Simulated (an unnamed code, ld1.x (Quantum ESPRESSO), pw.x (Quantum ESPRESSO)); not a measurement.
**S (Z = 16): does the TM potential hold in the solid?**

```
Element                 : sulfur
Generator               : ld1.x (Quantum ESPRESSO) 7.5
Type                    : norm-conserving Troullier–Martins (Kleinman–Bylander form)
Functional              : PBE
Relativity              : scalar-relativistic
Frozen core             : [Ne]
Valence charge          : 6
Reference configuration : 3s2 3p4
Partial waves           : 3s (bound): rc 1.45 bohr; 3p (bound): rc 1.70 bohr
Local potential         : all-electron potential smoothed inside 1.20 bohr (lloc = -1)
Core correction         : Bessel-smoothed model core inside 1.30 bohr
```

Atomic tests: cutoffs needed: 30 Ry and 60 Ry (the cutoffs (Ry, on a coarse ladder) from which the occupation-weighted sum of valence levels, in a spherical-Bessel basis at the reference potential, stays within 10 and 1 mRy of its value at 400 Ry); ghost test: no extra level below or beside the all-electron valence levels (s, p, d, f tested) (spherical-Bessel basis up to 400 Ry, 20 bohr box); largest excitation error: +264 meV (all-electron minus pseudo) for 3s2 3p0, out of 7 test configurations.

Crystal test: fcc S in pw.x 7.5, no spin, 14³ k-points, Fermi–Dirac smearing 0.01 Ry, cutoffs 75/300 Ry. The lattice is a test structure that the element need not adopt, and mesh and smearing are coarse.

pw.x input:

```
&control
  calculation='scf', prefix='x', pseudo_dir='./', outdir='./tmp', tstress=.true., disk_io='none'
/
&system
  ibrav=0, nat=1, ntyp=1, ecutwfc=75, ecutrho=300, nbnd=10,
  occupations='smearing', smearing='fd', degauss=0.01
/
&electrons
  conv_thr=1e-09, mixing_beta=0.4, electron_maxstep=70
/
ATOMIC_SPECIES
S 1.0 S.UPF
CELL_PARAMETERS angstrom
  0.00000000 1.99753864 1.99753864
  1.99753864 0.00000000 1.99753864
  1.99753864 1.99753864 0.00000000
ATOMIC_POSITIONS crystal
S 0.0000 0.0000 0.0000
K_POINTS automatic
14 14 14 0 0 0
```

```bash
pw.x < S.scf.in > S.scf.out
```

How does the run end?

It converges; the pressure is 2.04 GPa against -0.09 GPa from all-electron LAPW. This is a poor potential for the solid. The log shows:

```
     using ibrav=0 with symmetry is DISCOURAGED, use correct ibrav instead
     lattice parameter (alat)  =       5.3384  a.u.
     unit-cell volume          =     107.5752 (a.u.)^3
     number of electrons       =         6.00
     number of Kohn-Sham states=           10
     kinetic-energy cutoff     =      75.0000  Ry
     charge density cutoff     =     300.0000  Ry
     scf convergence threshold =      1.0E-09
     Exchange-correlation= PBE
     number of k points=   104  Fermi-Dirac smearing, width (Ry)=  0.0100
     iteration #  1     ecut=    75.00 Ry     beta= 0.40
     total energy              =     -21.75592187 Ry
     estimated scf accuracy    <       0.00081327 Ry
     iteration #  2     ecut=    75.00 Ry     beta= 0.40
     total energy              =     -21.75592062 Ry
     estimated scf accuracy    <       0.00018106 Ry
     iteration #  3     ecut=    75.00 Ry     beta= 0.40
     total energy              =     -21.75594524 Ry
     estimated scf accuracy    <       0.00000352 Ry
     iteration #  4     ecut=    75.00 Ry     beta= 0.40
     total energy              =     -21.75594574 Ry
     estimated scf accuracy    <          1.0E-08 Ry
     iteration #  5     ecut=    75.00 Ry     beta= 0.40
     total energy              =     -21.75594575 Ry
     estimated scf accuracy    <          1.3E-09 Ry
     iteration #  6     ecut=    75.00 Ry     beta= 0.40
     the Fermi energy is     8.9876 ev
!    total energy              =     -21.75594575 Ry
     estimated scf accuracy    <          1.3E-10 Ry
     smearing contrib. (-TS)   =      -0.00397348 Ry
     The total energy is F=E-TS. E is the sum of the following terms:
     one-electron contribution =       5.17026091 Ry
     hartree contribution      =       0.96749347 Ry
     xc contribution           =      -6.02697989 Ry
     ewald contribution        =     -21.86274677 Ry
     convergence has been achieved in   6 iterations
          total   stress  (Ry/bohr**3)                   (kbar)     P=       20.35
     Message from routine punch:
     Nothing written, as per user request (disk_io='none')
```

Time and hardware: one of the runs behind this took 3.2 s (wall time) on one thread of Intel Xeon Platinum 8175M. The machine was shared with other jobs.
